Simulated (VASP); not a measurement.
CrF2:

```
Cr F
1.0
     3.03648    0.00000    0.00000
    -1.51824    2.62967    0.00000
     0.00000    0.00000    4.89848
Cr F
1 2
Direct
  0.00000 0.00000 0.00000
  0.33333 0.66667 0.25200
  0.66667 0.33333 0.74800
```

Measurements of this composition are mostly on another form, of space group No. 14.

| Item | Value |
| --- | --- |
| Program | VASP 6.6.1 |
| Task | relaxation of cell and atoms |
| Functional | revPBE |
| Dispersion | D2 |
| Potentials or basis | VASP PAW PBE potentials, release 64 (Cr_pv, F) |
| Cutoff | 600 eV |
| k mesh | 7 × 7 × 5 |
| Occupations | fermi-dirac, width 0.05 eV |
| Spin | collinear spin, ferromagnetic start |
| Starting moments | [3.0, 0.0, 0.0] μB |

At the start: pressure 2.5 GPa; volume 13.04 Å³/atom.

Q: Where does the relaxation end?

A: Over 26 steps the energy falls by 194.5 meV/atom and the volume is 12.49 Å³/atom (-4.2 %); space group P-3m1 (No. 164, to 0.05 Å); moment 4.00 μB per cell.

Step by step:
```
step  energy change (eV)  largest force (eV/Å)  pressure (GPa)  volume (Å³)
   1              0.0000                0.8609            2.47        39.11
   2             -0.2548                0.7206            1.08        40.20
   3             -0.5088                0.2880           -6.26        42.72
   4             -0.5219                0.4507           -4.37        42.17
   5             -0.5517                0.3329            3.26        39.31
   6             -0.5634                0.0453            0.33        40.27
   7             -0.5678                0.0681           -0.07        40.18
   8             -0.5703                0.0996           -0.65        40.03
   9             -0.5739                0.1350           -0.12        39.43
  10             -0.5773                0.1968            1.01        38.30
  11             -0.5788                0.1746            0.86        38.18
  12             -0.5821                0.1087            0.39        37.81
  13             -0.5818                0.0336           -0.40        37.07
  14             -0.5831                0.0461            0.02        37.47
  15             -0.5831                0.0411           -0.02        37.44
  16             -0.5828                0.0046           -0.22        37.26
  17             -0.5831                0.0376           -0.02        37.42
  18             -0.5832                0.0326           -0.01        37.42
  19             -0.5835                0.0191            0.08        37.42
  20             -0.5835                0.0084            0.23        37.43
  21             -0.5836                0.0017            0.11        37.42
  22             -0.5836                0.0031            0.13        37.42
  23             -0.5835                0.0110            0.07        37.42
  24             -0.5836                0.0049            0.12        37.42
  25             -0.5836                0.0033            0.12        37.42
  26             -0.5836                0.0059           -0.02        37.48
```

Final structure:
```
Cr F
1.0
     3.36222    0.00000    0.00000
    -1.68111    2.91177    0.00000
     0.00000    0.00000    3.82825
Cr F
1 2
Direct
  0.00000 0.00000 0.00000
  0.33333 0.66667 0.23053
  0.66667 0.33333 0.76947
```

Caveat: atom-pairwise D2, TS and ULG terms overbind metals; the PAW data sets were made with another functional, which shifts forces and pressure a little; a cell with one magnetic atom can't hold antiferromagnetic order, which such compounds often take; pairwise dispersion overbinds metals, which lowers pressure and volume.

Run time: the revPBE+D2 cell relaxation behind this (3 atoms in its input) needed 6.9 min on one MPI rank of Intel Xeon 6975P-C (Granite Rapids). The command was `mpirun -np 1 vasp_std > vasp.out`. The host was shared with other jobs, which can slow a run.
